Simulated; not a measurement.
input.yaml

```yaml
crystal:
  lattice:
    - [2.4786618728, 0.0, 0.0]
    - [-1.2393309364, 2.1465841493, 0.0]
    - [0.0, 0.0, 8.1121822176]
  atoms:
    - { symbol: Ni, position: [0.0, 0.0, 1.0], spin: -0.702 }
    - { symbol: Ni, position: [0.0, 0.0, 0.5], spin: -0.702 }
    - { symbol: Ni, position: [0.3333333333, 0.6666666667, 0.25], spin: -0.71 }
    - { symbol: Ni, position: [0.6666666667, 0.3333333333, 0.75], spin: -0.71 }
hamiltonian:
  xc: rpbe
  pseudopotentials:
    kind: paw
    paw:
      Ni: "pseudopotentials/Ni.paw"
basis:
  ecutwfc: 420
  fft_grid_basis: typed
kpoints:
  mp_grid: { grid: [16, 16, 5], shift: [0, 0, 0] }
magnetization:
  spin_polarized: true
scf:
  occupations: { method: fermi_dirac, width: 0.05 }
  lower_state_search: "off"
output:
  stress: true
  write_density: true
  write_potential: true
  elf: true
  volumetric_format: npy
```

Output

```
Engine: dft, aarch64-unknown-linux-gnu
Pseudopotentials: kind: paw
Pseudopotential: Ni, paw, valence charge 18, recommended cutoff 420 eV (normal) 
Functional definition: RPBE
  parameter kappa = 0.804
  parameter beta = 0.06672455060314922
  exchange = rpbe_x(kappa = kappa, mu = beta*pi^2/3)
  correlation = pbe_c(beta = beta)
Crystal: 4 atoms, lattice volume = 43.162 Å³
Basis set: ecut = 420 eV, 825 PW (Γ)
Bands: 45, of which v1, the nominal top of the filled ones, is band 36 counted from 1 (35 counted from 0)
Symmetry: 24 space group operations
Space group: P63/mmc (ITA 194), of the structure as read, at distance tolerance 3.5e-5 Å
Magnetic group: BNS 194.263 (UNI 1493), of the structure as read, at distance tolerance 3.5e-5 Å
k-points: 90 of 1280
Non-local potential: Ni, projectors of the file, l = 0: 3, l = 1: 2, l = 2: 3, l = 3: 1
PAW form: soft (Blöchl's): semilocal exchange-correlation on the pseudo side does not see the compensation charge
PAW frozen core: Ni, regenerated for the run's functional, and the local potential with it (the file was generated under x = pbe(κ = 0.804, μ = 0.2195149727645171), c = pbe(β = 0.06672455060314922))
PAW one-centre angular grid: Ni, 590 points (default); XC on 64 Gauss nodes
Initial density: superposition of atomic densities (chi_scale 0.1, normalization cell)
Starting moments: Σ|m| = 2.824 μB on 4 of 4 sites
Initial wavefunctions: pseudopotential atomic-orbital guess
Functional: x = rpbe, c = pbe(β = 0.06672455060314922)
iter 1 solved again at ethr=4.70e-4 eV; its pass at ethr=3.10e-3 eV (dr2=3.38e-1 eV) is discarded
SCF iter   1: F=—  HF=-23378.825231 eV  |F-HF|=—  |Δ(HF+E_count)|=         —  Δρ=2.57e-2 (↑1.94e-2 ↓2.57e-2)  dr2=3.36e-1  dr2_m=2.78e-2  M=-2.401 μB ∫|m|=2.518 μB  β_m=0.30  ethr=4.70e-4  ⟨swp⟩=1.5  Hψ=35997  notcnv=0
spin=Collinear: Kerker preconditioning applied to the charge; magnetization (m = ρ↑ − ρ↓) channel mixes plain (no charge-response kernel on spin).
SCF iter   2: F=—  HF=-23378.844536 eV  |F-HF|=—  |Δ(HF+E_count)|=   1.93e-2  Δρ=1.41e-2 (↑1.03e-2 ↓1.41e-2)  dr2=6.59e-2  dr2_m=2.24e-2  M=-2.420 μB ∫|m|=2.584 μB  β_m=0.30  ethr=4.67e-4  ⟨swp⟩=2.5  Hψ=12653  notcnv=0
SCF iter   3: F=—  HF=-23378.866025 eV  |F-HF|=—  |Δ(HF+E_count)|=   2.15e-2  Δρ=1.57e-2 (↑1.57e-2 ↓1.12e-2)  dr2=1.58e-1  dr2_m=2.51e-2  M=-2.419 μB ∫|m|=2.623 μB  β_m=0.30  ethr=9.15e-5  ⟨swp⟩=2.8  Hψ=12992  notcnv=0  defer=14
SCF iter   4: F=—  HF=-23378.871702 eV  |F-HF|=—  |Δ(HF+E_count)|=   5.68e-3  Δρ=8.74e-3 (↑5.68e-3 ↓8.74e-3)  dr2=1.69e-2  dr2_m=1.27e-2  M=-2.422 μB ∫|m|=2.660 μB  β_m=0.30  ethr=9.15e-5  ⟨swp⟩=2.0  Hψ=9527  notcnv=0  defer=36
...
SCF iter  18: F=-23378.886218 eV  HF=-23378.886218 eV  |F-HF|=4.15e-10  |Δ(HF+E_count)|=   3.50e-9  Δρ=2.19e-6 (↑2.19e-6 ↓1.04e-6)  dr2=1.78e-9  dr2_m=2.27e-10  M=-2.489 μB ∫|m|=2.886 μB  ethr=4.43e-11  ⟨swp⟩=5.9  Hψ=44943  notcnv=0
SCF 1 converged in 18 iterations: F = -23378.886218 eV  dr2 = 1.78e-9
SCF converged after 18 iterations
an eigenvalue changed by more than its tolerance at an iteration that met the thresholds in force, so the SCF went on 1 time: the last check found none over its tolerance
Magnetization: -2.4894 μB (34.7553 up, 37.2447 down)
Absolute magnetization: 2.8891 μB (∫|ρ↑−ρ↓|, with the PAW one-centre terms)
Spin contamination: 0.0311 ħ² per cell (⟨S²⟩ above its minimum at these occupations)
Per-site moments (μB) at R_I (Å): [(-0.65716343625533, 1.0224480225450723), (-0.6571634362553297, 1.0224480225450723), (-0.6713087440214571, 1.0224480225450723), (-0.671308744021457, 1.0224480225450723)]
Free energy (F): -23378.886218 eV
Harris-Foulkes:  -23378.886218 eV  (|F-HF|=4.15e-10)
Internal energy: -23378.826001 eV  (E = F + TS)
E sigma→0 (E₀):  -23378.856110 eV
Entropy (-TS):   -0.060218 eV (-15.054 meV/atom)
Fermi energy:    18.533119 eV
--- Per-component energies (eV) ---
  E_band       = -1116.979894
  E_kinetic    = 1128.220574
  E_local      = -13696.811218  (includes V_loc(G=0)·N_el)
  E_nonlocal   = 2541.755618
  E_hartree    = 5723.181775
  E_xc         = -339.513166
  E_vxc        = -437.340469  (∫ρ·V_xc dr)
  E_paw        = -6539.688712  (= ΣΔE_a)
  E_vpaw       = -2099.164374  (= ΣTr[D̂ρ^β])
  E_aug_tail   = 0.002248  (compensation charges beyond the density's cutoff)
  E_ewald      = -12195.795737
  E_core_change = -0.177381  (= ΣΔE_core)
  E_smearing   = -0.060218  (= −TS)
  E_closure    = -0.000000  (closes the sum)
  Σ components = -23378.886218   (vs F -23378.886218, Δ=0.00e0)
--- Stress (GPa, compression-positive) ---
        7.546562      -0.000000       0.000000
       -0.000000       7.546562       0.000000
        0.000000       0.000000       8.070490
  P = ⅓ Tr σ = 7.7212 GPa (77.212 kbar)
--- Band table (eV; the first three rows and the last of 180) ---
  k-point 0 ↑: bands = ["-84.4724", "-84.4590", "-84.4494", "-84.4359", "-44.8880", "-44.7811", "-44.7645", "-44.7016", "-44.7016", "-44.6877", "-44.6877", "-44.6820", "-44.6820", "-44.6680", "-44.6680", "-44.6563", "9.2784", "11.5477", "11.5493", "13.9922", "16.3631", "16.3636", "16.7019", "16.7019", "16.7567", "16.7567", "16.7941", "16.9772", "16.9772", "17.0559", "17.0559", "17.6405", "17.6405", "17.9727", "17.9727", "17.9913", "18.2344", "18.2344", "18.6227", "18.6227", "24.5895", "33.0050", "33.0075", "40.5657", "41.2034"]
  k-point 1 ↑: bands = ["-84.4716", "-84.4614", "-84.4469", "-84.4367", "-44.8824", "-44.8094", "-44.7361", "-44.7008", "-44.7008", "-44.6907", "-44.6907", "-44.6790", "-44.6790", "-44.6688", "-44.6688", "-44.6620", "9.3769", "10.7837", "12.3687", "13.9174", "16.3737", "16.4516", "16.7187", "16.7187", "16.7659", "16.7732", "16.7732", "16.9509", "16.9509", "17.0262", "17.0262", "17.6765", "17.6765", "17.6813", "17.9355", "17.9355", "18.2876", "18.2876", "18.5934", "18.5934", "25.1550", "30.6534", "35.4732", "40.6238", "41.0986"]
  k-point 2 ↑: bands = ["-84.4692", "-84.4656", "-84.4427", "-84.4391", "-44.8662", "-44.8410", "-44.7042", "-44.6985", "-44.6985", "-44.6949", "-44.6949", "-44.6785", "-44.6747", "-44.6747", "-44.6711", "-44.6711", "9.6691", "10.1448", "13.1196", "13.6505", "16.5723", "16.5822", "16.6870", "16.7627", "16.7627", "16.7970", "16.7970", "16.9160", "16.9160", "16.9591", "16.9591", "17.0640", "17.7607", "17.7607", "17.8553", "17.8553", "18.3990", "18.3990", "18.5123", "18.5123", "26.5779", "28.4779", "37.9780", "40.3085", "40.7873"]
  k-point 89 ↓: bands = ["-85.2808", "-85.2808", "-85.2544", "-85.2544", "-45.6691", "-45.6665", "-45.6607", "-45.6524", "-45.6313", "-45.6227", "-45.6201", "-45.6098", "-45.5585", "-45.5579", "-45.5322", "-45.5234", "14.6983", "14.7104", "14.7861", "14.7885", "14.9856", "15.0273", "15.0643", "15.1226", "15.7183", "15.8024", "15.8071", "15.8683", "16.7588", "16.7796", "17.1899", "17.2216", "17.6680", "17.7394", "17.8197", "17.8225", "22.2916", "22.5826", "24.0719", "24.0994", "24.4498", "24.8336", "26.7881", "27.2083", "28.7984"]
```

The RPBE equation of state behind this (4 atoms in its input) needed 21 s on 2 threads of Arm Neoverse V2. The host was shared, and the program was a development build.
